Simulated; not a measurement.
Theory: DFT PBE, scalar-relativistic, plane waves, PAW. Settings: cutoff 420 eV, Γ-centred meshes spaced at most about 0.3 Å⁻¹, and about 0.25 Å⁻¹ or finer for metals (2π included), Gaussian smearing. No spin polarisation.

Temperature and zero-point effects are left out.

Task: Order these relaxed structures of ZrPb₂O₅ by energy, lowest first, with the energy over the lowest of them.
A.

Space group R-3m:H (No. 166). a = 3.711 Å, b = 3.711 Å, c = 27.685 Å, α = 90.00°, β = 90.00°, γ = 120.00°
```csv
atom,site,symmetry,x,y,z
Zr,3a,-3m,0.0000,0.0000,0.0000
Pb,6c,3m,0.6667,0.3333,0.1115
O,6c,3m,0.0000,0.0000,0.3082
O,6c,3m,0.6667,0.3333,0.2519
O,3b,-3m,0.3333,0.6667,0.1667
```

B.

Space group Cmcm (No. 63). a = 4.147 Å, b = 11.734 Å, c = 11.302 Å, α = 90.00°, β = 90.00°, γ = 90.00°
```csv
atom,site,symmetry,x,y,z
Zr,4c,m2m,0.5000,0.3250,0.7500
Pb,8f,m..,0.0000,0.1335,0.5694
O,8f,m..,0.5000,0.4453,0.6179
O,8f,m..,0.5000,0.1984,0.9018
O,4c,m2m,0.5000,0.2159,0.2500
```

Result: B (0 meV/atom), A (48 meV/atom). Counting O atoms around Pb and Zr (those within 1.25 times the shortest such distance or 1.15 times the sum of covalent radii; a plus sign parts nearer from farther groups): B has Zr 6, Pb 4+2; A has Zr 8, Pb 4+3. Both come from invented guesses. The lowest form computed isn't among them: it has space group Pmmn (No. 59), 17.3 Å³/atom and lies 8 meV/atom below the best shown.

These runs have no spin–orbit coupling, which can matter for Pb. Cells relaxed within their symmetry can be saddle points. Some types were kept out of the candidates beforehand, so the set may lack a known form.
